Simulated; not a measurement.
## O on W(100): change of the work function

Aim: the work function of W(100) at several coverages of O (bridge site), and the dipole that each adsorbate carries.

Calculated with an electronic-structure code; plane-wave DFT, PBE, built-in PAW, in the first sound run; inputs show where later runs differ.

## Step 1: Set-up

The cell holds 5 atoms: 5 W. Its edges and angles: a = 3.160 Å, b = 3.160 Å, c = 24.320 Å, α = 90.0°, β = 90.0°, γ = 90.0°. Vacuum lies along c.

## Step 2: The clean slab

The bare slab comes first, as the zero from which every change is counted. The two lowest layers are held at bulk places and the upper ones relax. The dipole correction removes the false field that a one-sided slab makes across the periodic vacuum, so each face gets a flat vacuum level of its own.

input.yaml

```yaml
crystal:
  lattice:
    - [3.16, 0.0, 0.0]
    - [0.0, 3.16, 0.0]
    - [0.0, 0.0, 24.32]
  atoms:
    - { symbol: W, position: [0.0, 0.0, 0.3700657895] }
    - { symbol: W, position: [0.5, 0.5, 0.4350328947] }
    - { symbol: W, position: [0.0, 0.0, 0.5] }
    - { symbol: W, position: [0.5, 0.5, 0.5649671053] }
    - { symbol: W, position: [0.0, 0.0, 0.6299342105] }
kpoints:
  mp_grid: { grid: [10, 10, 1] }
hamiltonian:
  xc: pbe
scf:
  occupations: { method: fermi_dirac, width: 0.1 }
  convergence: { dr2_threshold: 1.0e-08 }
efield:
  axis: 3
  dipole_correction: true
  ramp_position: 0.97
  ramp_width: 0.06
relax:
  f_tol: 0.02
  max_steps: 60
  constraints: [{ sites: [0, 1] }]
output:
  write_potential: true
  write_density: true
  volumetric_format: npy
```

On the command line:

```sh
dft run input.yaml --threads 4 --pin off --max-ram 12288MiB --backend cpu --events-out ev --progress --plain --runs-dir out
```

Numbers of over 12 decimals in the logs are rounded to 6 here.

The program printed:

```text
Engine: dft, aarch64-unknown-linux-gnu
Pseudopotentials: kind: paw
Pseudopotential: W, paw, valence charge 14, recommended cutoff 420 eV (normal), W.paw
Functional definition: PBE
  parameter kappa = 0.804
  parameter beta = 0.066725
  exchange = pbe_x(kappa = kappa, mu = beta*pi^2/3)
  correlation = pbe_c(beta = beta)
Crystal: 5 atoms, lattice volume = 242.850 Å³
Basis set: ecut = 420 eV, 4785 PW (Γ), exchange–correlation on 48×48×360 points (8 copies of the dense FFT grid, shifted against one another)
Bands: 42, of which v1, the nominal top of the filled ones, is band 35 counted from 1 (34 counted from 0)
Symmetry: 8 space group operations
k-points: 21 of 100
Non-local potential: W, projectors of the file, l = 0: 3, l = 1: 2, l = 2: 2, l = 3: 1
PAW form: soft (Blöchl's): semilocal exchange-correlation on the pseudo side does not see the compensation charge
PAW one-centre angular grid: W, 590 points (default); XC on 64 Gauss nodes
Initial density: superposition of atomic densities (neutral atoms: chi_scale 0, normalization atom), corrected by the library's trained network
Initial wavefunctions: pseudopotential atomic-orbital guess
Functional: x = pbe(κ = 0.804, μ = 0.219515), c = pbe(β = 0.066725)
SCF iter   1: F=—  HF=-51918.943698 eV  |F-HF|=—  |Δ(HF+E_count)|=         —  Δρ=5.77e-3  dr2=2.38e-1  ethr=1.77e-3  p=0.000 e·Å  D=6.81e-15 V/Å  ΔV_dip=-0.00 eV  dr2_dipole=4.80e-8  V_vac-E_F(+/−)=4.36/4.36 eV  ⟨swp⟩=8.6  Hψ=4224  notcnv=0
efield: sawtooth ramp at fractional position 0.9700 (set: `efield.ramp_position`, or a place that a band, a saddle search or an elastic batch's reference lends), width 0.0600; the density the first Hamiltonian is built on has a dipole p = 0.000 e·Å; the dipole correction subtracts the counter field D = 6.81e-15 V/Å, which shifts the + side's vacuum level by -0.00 eV against the − side's; the planar-averaged density in the ramp window peaks in size at 1.3e-5 e/Å³
preconditioner: auto → LDOS  [metal: Δε(μ)=0.051 eV  Ē_g=4.216 eV  σ=0.100 eV  W_gap=0.13  n_scr=44 (ndim 8)  ℏωp=13.1 eV  f_vac=0.578  D(μ)=6.66/eV (n_scr^D=44)  β→1.0]
SCF iter   2: F=—  HF=-51918.927677 eV  |F-HF|=—  |Δ(HF+E_count)|=   1.60e-2  Δρ=4.23e-3  dr2=9.92e-2  ethr=3.40e-4  p=-0.000 e·Å  D=-4.49e-6 V/Å  ΔV_dip=0.00 eV  dr2_dipole=1.54e-7  V_vac-E_F(+/−)=4.27/4.27 eV  ⟨swp⟩=2.3  Hψ=1521  notcnv=0
SCF iter   3: F=—  HF=-51918.917963 eV  |F-HF|=—  |Δ(HF+E_count)|=   9.71e-3  Δρ=1.05e-3  dr2=7.66e-3  ethr=1.42e-4  p=-0.000 e·Å  D=-1.75e-6 V/Å  ΔV_dip=0.00 eV  dr2_dipole=1.25e-8  V_vac-E_F(+/−)=4.27/4.27 eV  ⟨swp⟩=2.0  Hψ=1340  notcnv=0
SCF iter   4: F=—  HF=-51918.918182 eV  |F-HF|=—  |Δ(HF+E_count)|=   2.18e-4  Δρ=3.29e-4  dr2=3.65e-4  ethr=1.09e-5  p=-0.000 e·Å  D=-2.82e-8 V/Å  ΔV_dip=0.00 eV  dr2_dipole=3.84e-10  V_vac-E_F(+/−)=4.25/4.25 eV  ⟨swp⟩=2.4  Hψ=1204  notcnv=0
SCF iter   5: F=—  HF=-51918.918262 eV  |F-HF|=—  |Δ(HF+E_count)|=   8.08e-5  Δρ=1.30e-4  dr2=2.94e-5  ethr=5.22e-7  p=-0.000 e·Å  D=-2.97e-7 V/Å  ΔV_dip=0.00 eV  dr2_dipole=3.48e-10  V_vac-E_F(+/−)=4.24/4.24 eV  ⟨swp⟩=3.0  Hψ=1372  notcnv=0
SCF iter   6: F=—  HF=-51918.918296 eV  |F-HF|=—  |Δ(HF+E_count)|=   3.34e-5  Δρ=4.90e-5  dr2=6.88e-6  ethr=4.21e-8  p=-0.000 e·Å  D=-2.04e-8 V/Å  ΔV_dip=0.00 eV  dr2_dipole=2.81e-12  V_vac-E_F(+/−)=4.24/4.24 eV  ⟨swp⟩=2.8  Hψ=1605  notcnv=0
SCF iter   7: F=—  HF=-51918.918591 eV  |F-HF|=—  |Δ(HF+E_count)|=   2.95e-4  Δρ=1.24e-5  dr2=3.01e-7  ethr=9.83e-9  p=0.000 e·Å  D=5.29e-8 V/Å  ΔV_dip=-0.00 eV  dr2_dipole=5.86e-12  V_vac-E_F(+/−)=4.24/4.24 eV  ⟨swp⟩=2.6  Hψ=1584  notcnv=0
SCF iter   8: F=—  HF=-51918.918592 eV  |F-HF|=—  |Δ(HF+E_count)|=   1.14e-6  Δρ=3.04e-6  dr2=3.21e-8  ethr=4.30e-10  p=0.000 e·Å  D=4.85e-8 V/Å  ΔV_dip=-0.00 eV  dr2_dipole=3.49e-14  V_vac-E_F(+/−)=4.24/4.24 eV  ⟨swp⟩=3.0  Hψ=1722  notcnv=0
SCF iter   9: F=-51918.918592 eV  HF=-51918.918592 eV  |F-HF|=9.36e-9  |Δ(HF+E_count)|=   8.29e-8  Δρ=9.99e-7  dr2=7.32e-9  ethr=1.43e-11  p=0.000 e·Å  D=6.39e-9 V/Å  ΔV_dip=-0.00 eV  dr2_dipole=2.63e-12  V_vac-E_F(+/−)=4.24/4.24 eV  ⟨swp⟩=11.3  Hψ=6762  notcnv=0
SCF 1 converged in 9 iterations: F = -51918.918592 eV  dr2 = 7.32e-9
  greatest PAW one-centre occupation: 1.000 electrons in one spin orbital (limit 2), on the W atom at site 4 (counted from 0), in its partial waves of l = 0
relax step   1: F+E_penalty+E_count = -51918.91859229 eV  Δ(F+E_penalty+E_count) = +0.000e0 eV  max|allowed force component| = 1.639e0 eV/Å  Δτ_max = 0.0000 Å  (9 SCF iters, accepted)
Initial density: handed on by an earlier stage of this run
Initial wavefunctions: those handed on with the density
SCF iter   1: F=—  HF=-51918.879997 eV  |F-HF|=—  |Δ(HF+E_count)|=         —  Δρ=1.51e-2  dr2=5.56e0  ethr=3.10e-3  p=-0.000 e·Å  D=-1.18e-7 V/Å  ΔV_dip=0.00 eV  dr2_dipole=1.66e0  V_vac-E_F(+/−)=4.29/4.29 eV  ⟨swp⟩=6.5  Hψ=2745  notcnv=0
efield: sawtooth ramp at fractional position 0.9700 (set: `efield.ramp_position`, or a place that a band, a saddle search or an elastic batch's reference lends), width 0.0600; the density the first Hamiltonian is built on has a dipole p = -0.000 e·Å; the dipole correction subtracts the counter field D = -1.18e-7 V/Å, which shifts the + side's vacuum level by +0.00 eV against the − side's; the planar-averaged density in the ramp window peaks in size at 1.6e-6 e/Å³
preconditioner: auto → LDOS  [metal: Δε(μ)=0.005 eV  Ē_g=4.376 eV  σ=0.100 eV  W_gap=0.01  n_scr=44 (ndim 8)  ℏωp=13.1 eV  f_vac=0.587  D(μ)=5.22/eV (n_scr^D=14)  β→1.0]
SCF iter   2: F=—  HF=-51918.741159 eV  |F-HF|=—  |Δ(HF+E_count)|=   1.39e-1  Δρ=5.15e-3  dr2=4.53e-1  ethr=3.10e-3  p=0.010 e·Å  D=7.19e-3 V/Å  ΔV_dip=-0.17 eV  dr2_dipole=4.88e-2  V_vac-E_F(+/−)=4.03/4.20 eV  ⟨swp⟩=2.5  Hψ=1370  notcnv=0
SCF iter   3: F=—  HF=-51918.718245 eV  |F-HF|=—  |Δ(HF+E_count)|=   2.29e-2  Δρ=2.20e-3  dr2=7.77e-2  ethr=6.46e-4  p=0.001 e·Å  D=8.05e-4 V/Å  ΔV_dip=-0.02 eV  dr2_dipole=3.64e-3  V_vac-E_F(+/−)=4.21/4.23 eV  ⟨swp⟩=2.6  Hψ=1355  notcnv=0
SCF iter   4: F=—  HF=-51918.711395 eV  |F-HF|=—  |Δ(HF+E_count)|=   6.85e-3  Δρ=4.65e-4  dr2=2.81e-3  ethr=1.11e-4  p=0.004 e·Å  D=2.81e-3 V/Å  ΔV_dip=-0.07 eV  dr2_dipole=7.59e-4  V_vac-E_F(+/−)=4.16/4.23 eV  ⟨swp⟩=2.4  Hψ=1325  notcnv=0
SCF iter   5: F=—  HF=-51918.711062 eV  |F-HF|=—  |Δ(HF+E_count)|=   3.34e-4  Δρ=1.40e-4  dr2=1.27e-4  ethr=4.02e-6  p=0.004 e·Å  D=2.99e-3 V/Å  ΔV_dip=-0.07 eV  dr2_dipole=1.78e-6  V_vac-E_F(+/−)=4.16/4.23 eV  ⟨swp⟩=2.5  Hψ=1445  notcnv=0
[...]
SCF iter   5: F=—  HF=-51919.038291 eV  |F-HF|=—  |Δ(HF+E_count)|=   1.21e-4  Δρ=1.03e-4  dr2=4.71e-5  ethr=3.83e-6  p=0.006 e·Å  D=4.72e-3 V/Å  ΔV_dip=-0.11 eV  dr2_dipole=1.69e-6  V_vac-E_F(+/−)=4.14/4.25 eV  ⟨swp⟩=2.1  Hψ=1332  notcnv=0
SCF iter   6: F=—  HF=-51919.038293 eV  |F-HF|=—  |Δ(HF+E_count)|=   1.57e-6  Δρ=3.72e-5  dr2=7.12e-6  ethr=6.73e-8  p=0.006 e·Å  D=4.64e-3 V/Å  ΔV_dip=-0.11 eV  dr2_dipole=2.85e-7  V_vac-E_F(+/−)=4.14/4.25 eV  ⟨swp⟩=2.9  Hψ=1694  notcnv=0
SCF iter   7: F=—  HF=-51919.038588 eV  |F-HF|=—  |Δ(HF+E_count)|=   2.96e-4  Δρ=1.66e-5  dr2=1.81e-6  ethr=1.02e-8  p=0.006 e·Å  D=4.57e-3 V/Å  ΔV_dip=-0.11 eV  dr2_dipole=1.37e-7  V_vac-E_F(+/−)=4.14/4.25 eV  ⟨swp⟩=2.2  Hψ=1214  notcnv=0
SCF iter   8: F=—  HF=-51919.038589 eV  |F-HF|=—  |Δ(HF+E_count)|=   2.16e-7  Δρ=4.09e-6  dr2=4.58e-8  ethr=2.59e-9  p=0.006 e·Å  D=4.55e-3 V/Å  ΔV_dip=-0.11 eV  dr2_dipole=3.86e-10  V_vac-E_F(+/−)=4.14/4.25 eV  ⟨swp⟩=2.0  Hψ=1163  notcnv=0
SCF iter   9: F=—  HF=-51919.038589 eV  |F-HF|=—  |Δ(HF+E_count)|=   8.69e-8  Δρ=1.79e-6  dr2=1.89e-8  ethr=1.43e-11  p=0.006 e·Å  D=4.55e-3 V/Å  ΔV_dip=-0.11 eV  dr2_dipole=9.83e-10  V_vac-E_F(+/−)=4.14/4.25 eV  ⟨swp⟩=12.2  Hψ=7250  notcnv=0
SCF iter  10: F=-51919.038589 eV  HF=-51919.038589 eV  |F-HF|=4.23e-9  |Δ(HF+E_count)|=   1.30e-8  Δρ=5.99e-7  dr2=1.70e-9  ethr=1.43e-11  p=0.006 e·Å  D=4.55e-3 V/Å  ΔV_dip=-0.11 eV  dr2_dipole=1.00e-10  V_vac-E_F(+/−)=4.14/4.25 eV  ⟨swp⟩=10.8  Hψ=6273  notcnv=0
SCF 3 converged in 10 iterations: F = -51919.038589 eV  dr2 = 1.70e-9
  greatest PAW one-centre occupation: 1.000 electrons in one spin orbital (limit 2), on the W atom at site 0 (counted from 0), in its partial waves of l = 0
relax step   3: F+E_penalty+E_count = -51919.03858875 eV  Δ(F+E_penalty+E_count) = -1.200e-1 eV  max|allowed force component| = 1.109e-1 eV/Å  Δτ_max = 0.0949 Å  (10 SCF iters, accepted)
SCF iter   1: F=—  HF=-51919.039369 eV  |F-HF|=—  |Δ(HF+E_count)|=         —  Δρ=7.19e-4  dr2=1.77e-2  ethr=2.06e-4  p=0.006 e·Å  D=4.55e-3 V/Å  ΔV_dip=-0.11 eV  dr2_dipole=6.02e-3  V_vac-E_F(+/−)=4.13/4.25 eV  ⟨swp⟩=1.9  Hψ=1348  notcnv=0
efield: sawtooth ramp at fractional position 0.9700 (set: `efield.ramp_position`, or a place that a band, a saddle search or an elastic batch's reference lends), width 0.0600; the density the first Hamiltonian is built on has a dipole p = 0.006 e·Å; the dipole correction subtracts the counter field D = 4.55e-3 V/Å, which shifts the + side's vacuum level by -0.11 eV against the − side's; the planar-averaged density in the ramp window peaks in size at 2.0e-6 e/Å³
preconditioner: auto → LDOS  [metal: Δε(μ)=0.027 eV  Ē_g=4.265 eV  σ=0.100 eV  W_gap=0.07  n_scr=44 (ndim 8)  ℏωp=13.1 eV  f_vac=0.582  D(μ)=6.19/eV (n_scr^D=44)  β→1.0]
SCF iter   2: F=—  HF=-51919.039121 eV  |F-HF|=—  |Δ(HF+E_count)|=   2.48e-4  Δρ=1.91e-4  dr2=2.85e-4  ethr=2.53e-5  p=0.006 e·Å  D=4.61e-3 V/Å  ΔV_dip=-0.11 eV  dr2_dipole=1.17e-5  V_vac-E_F(+/−)=4.14/4.25 eV  ⟨swp⟩=1.2  Hψ=1060  notcnv=0
SCF iter   3: F=—  HF=-51919.039084 eV  |F-HF|=—  |Δ(HF+E_count)|=   3.65e-5  Δρ=1.47e-4  dr2=2.39e-4  ethr=4.07e-7  p=0.006 e·Å  D=4.64e-3 V/Å  ΔV_dip=-0.11 eV  dr2_dipole=1.45e-6  V_vac-E_F(+/−)=4.14/4.25 eV  ⟨swp⟩=3.4  Hψ=1818  notcnv=0
SCF iter   4: F=—  HF=-51919.039064 eV  |F-HF|=—  |Δ(HF+E_count)|=   2.00e-5  Δρ=1.73e-5  dr2=1.82e-6  ethr=3.42e-7  p=0.006 e·Å  D=4.58e-3 V/Å  ΔV_dip=-0.11 eV  dr2_dipole=6.73e-8  V_vac-E_F(+/−)=4.14/4.25 eV  ⟨swp⟩=2.0  Hψ=1140  notcnv=0
SCF iter   5: F=—  HF=-51919.039341 eV  |F-HF|=—  |Δ(HF+E_count)|=   2.76e-4  Δρ=5.75e-6  dr2=1.23e-7  ethr=2.59e-9  p=0.006 e·Å  D=4.55e-3 V/Å  ΔV_dip=-0.11 eV  dr2_dipole=8.20e-9  V_vac-E_F(+/−)=4.14/4.25 eV  ⟨swp⟩=3.0  Hψ=1642  notcnv=0
SCF iter   6: F=—  HF=-51919.039341 eV  |F-HF|=—  |Δ(HF+E_count)|=   2.08e-7  Δρ=2.11e-6  dr2=5.19e-8  ethr=1.43e-11  p=0.006 e·Å  D=4.52e-3 V/Å  ΔV_dip=-0.11 eV  dr2_dipole=1.63e-8  V_vac-E_F(+/−)=4.14/4.25 eV  ⟨swp⟩=12.2  Hψ=7432  notcnv=0
SCF iter   7: F=-51919.039341 eV  HF=-51919.039341 eV  |F-HF|=8.86e-9  |Δ(HF+E_count)|=   6.29e-9  Δρ=8.71e-7  dr2=3.26e-9  ethr=1.43e-11  p=0.006 e·Å  D=4.51e-3 V/Å  ΔV_dip=-0.11 eV  dr2_dipole=1.77e-10  V_vac-E_F(+/−)=4.14/4.25 eV  ⟨swp⟩=9.3  Hψ=6768  notcnv=0
SCF 4 converged in 7 iterations: F = -51919.039341 eV  dr2 = 3.26e-9
relax step   4: F+E_penalty+E_count = -51919.03934085 eV  Δ(F+E_penalty+E_count) = -7.521e-4 eV  max|allowed force component| = 1.137e-2 eV/Å  Δτ_max = 0.0081 Å  (7 SCF iters, accepted)
NSCF: frozen V_eff on 21 k-points
the band table was solved once a step of the walk had ended and its energy, with any forces and stress, was formed, with the checks that follow a solve (4289 applications of the Hamiltonian). They found nothing against the state; the energy, forces and stress were not computed again (output.eigenvalues in the input reference)
WARN: The output density's exchange-correlation potential varies sharply where the density is thin. Do not read a vacuum level from v_tot or v_xc, or from such a field of the output density. On a cell that repeats whose density bears no net charge and no dipole along the vacuum's axis use v_es (v_loc + v_h of the components); under efield.dipole_correction with no amplitude use v_es + v_field, which holds any externa [...]
SCF converged after 7 iterations
Free energy (F): -51919.039341 eV
Harris-Foulkes:  -51919.039341 eV  (|F-HF|=8.86e-9)
Internal energy: -51918.842746 eV  (E = F + TS)
E sigma→0 (E₀):  -51918.941043 eV
Entropy (-TS):   -0.196595 eV (-39.319 meV/atom)
Fermi energy:    4.620243 eV
Dipole field:    D = 0.004493 V/Å  (p = 0.006030 e·Å, saw-weighted, corrected)
Work function:   Φ+ = 4.1402 eV   Φ− = 4.2494 eV
Levels:          The Fermi level and band energies are counted from a zero that moves with the ramp; work functions are not
--- Per-component energies (eV) ---
  E_band       = -1645.525445
  E_kinetic    = 2239.554233
  E_local      = -86120.570797  (includes V_loc(G=0)·N_el)
  E_nonlocal   = 8.038723
  E_hartree    = 42018.601418
  E_xc         = -1327.547464
  E_vxc        = -1184.523890  (∫ρ·V_xc dr)
  E_paw        = -42812.973405  (= ΣΔE_a)
  E_vpaw       = -625.236123  (= ΣTr[D̂ρ^β])
  E_aug_tail   = -0.000292  (compensation charges beyond the density's cutoff)
  E_efield     = 0.000014  (sawtooth field / dipole correction)
  E_vefield    = 0.002352  (∫n·V_field dr)
  E_ewald      = 34076.054825
  E_smearing   = -0.196595  (= −TS)
  E_closure    = 0.000000  (closes the sum)
  Σ components = -51919.039341   (vs F -51919.039341, Δ=0.00e0)
--- Forces (eV/Å), atoms counted from 1 ---
  atom   1  W      0.00000000    -0.00000000     1.20959450
  atom   2  W     -0.00000000    -0.00000000    -1.22296267
  atom   3  W      0.00000000     0.00000000     0.00014571
  atom   4  W      0.00000000    -0.00000000     0.01137142
  atom   5  W      0.00000000    -0.00000000     0.00182161
  max |Σ_I F_I| component: 2.94e-5 eV/Å
--- Band table (eV; the first three rows and the last of 21) ---
  k-point 0: bands = [... 31 lower, 3.9705, 3.9705, 4.2691, 4.4037, 4.5664, 4.7148, 4.7280, 4.7280, ... 3 higher]
  k-point 1: bands = [... 31 lower, 3.9594, 4.0699, 4.0781, 4.2619, 4.4865, 4.7449, 5.3699, 5.3799, ... 3 higher]
  k-point 2: bands = [... 31 lower, 3.7211, 3.7457, 3.8845, 3.9815, 5.0012, 5.2755, 5.4385, 5.6903, ... 3 higher]
  k-point 20: bands = [... 31 lower, 3.6825, 3.6825, 6.3997, 6.3997, 6.4530, 6.5928, 7.0133, 7.0133, ... 3 higher]
--- Relaxed structure (4 steps of the walk, 3 accepted, 0 SCFs on fresh bases) ---
  F+E_penalty+E_count = -51919.03934085 eV   max|allowed force component| = 1.137e-2 eV/Å
  atoms:
    - { symbol: W, position: [0.0, 0.0, 0.3700657895] }
    - { symbol: W, position: [0.500000, 0.500000, 0.435033] }
    - { symbol: W, position: [-1.881749432183087e-19, 0, 0.499874] }
    - { symbol: W, position: [0.500000, 0.500000, 0.567443] }
    - { symbol: W, position: [-5.786327798059582e-18, 0, 0.626065] }
```

The job ended after 22 s (4 threads of Arm Neoverse V1, shared host; peak memory 0.62 GiB; 84 s of CPU time).

Relaxation path:

```tsv
step	energy less that of the first step (eV)	largest force component (eV/Å)
1	0.0000	1.6387
2	0.2072	2.8808
3	-0.1200	0.1109
4	-0.1207	0.0114
```

Relaxation step 2 was tried and not accepted.

Forces are held to the 8 operations that the run works with; a distortion that breaks them can't arise in this run.

The atoms that moved most (Å):

```tsv
atom	dx	dy	dz	length
W5	0.000	0.000	-0.094	0.094
W4	0.000	0.000	0.060	0.060
```

The relaxed structure:

```xyz
5
Lattice="3.1600 0.0000 0.0000 0.0000 3.1600 0.0000 0.0000 0.0000 24.3200" Properties=species:S:1:pos:R:3
W     0.0000    0.0000    9.0000
W     1.5800    1.5800   10.5800
W     0.0000    0.0000   12.1569
W     1.5800    1.5800   13.8002
W     0.0000    0.0000   15.2259
```

This step gave:

```yaml
energy_at_zero_smearing: -51918.9410 eV
work_function_upper_face: 4.140 eV
work_function_lower_face: 4.249 eV
dipole_along_the_normal: 0.006030 e·Å
step_between_the_vacuum_levels: -0.1093 eV
```

Running mean over 1.58 Å of the planar mean; the ramp of the sawtooth is left out. The electron's electrostatic potential energy less the Fermi level by z:

```tsv
z (Å)	electron's electrostatic potential energy less the Fermi level (eV)
3.0	4.25
3.5	4.25
4.0	4.25
4.5	4.25
5.0	4.24
5.5	4.22
6.0	4.16
6.5	3.97
7.0	3.41
7.5	1.69
8.0	-2.57
8.5	-7.98
9.0	-11.3
9.5	-12.1
10.0	-12.3
10.5	-12.5
11.0	-12.7
11.5	-12.7
12.0	-12.6
12.5	-12.2
13.0	-12.0
13.5	-12.4
14.0	-13.4
14.5	-13.9
15.0	-13.0
15.5	-10.1
16.0	-5.09
16.5	0.0723
17.0	2.80
17.5	3.69
18.0	3.99
18.5	4.09
19.0	4.12
19.5	4.13
20.0	4.14
20.5	4.14
21.0	4.14
```

The relaxation took 4 steps and lowered the energy by 0.12 eV; the largest force on the free atoms ends at 0.011 eV/Å.

The work function of the upper face is 4.14 eV.

[end of part 1 of 5]

[Logs are printed without paths, hosts, clocks, repeated set-up lines and the standing remarks that a program may print on its own settings, such as how far it seeks lower states.]

[Hosts, paths, dates, database ids (printed as entryN), source tags and the programs' standing remarks are cut or masked in the printed files.]

[Maps of the electrostatic potential energy from the program leave out the sawtooth potential of an applied field or a dipole correction, so their vacuum need not be flat; planar profiles and work functions include it.]
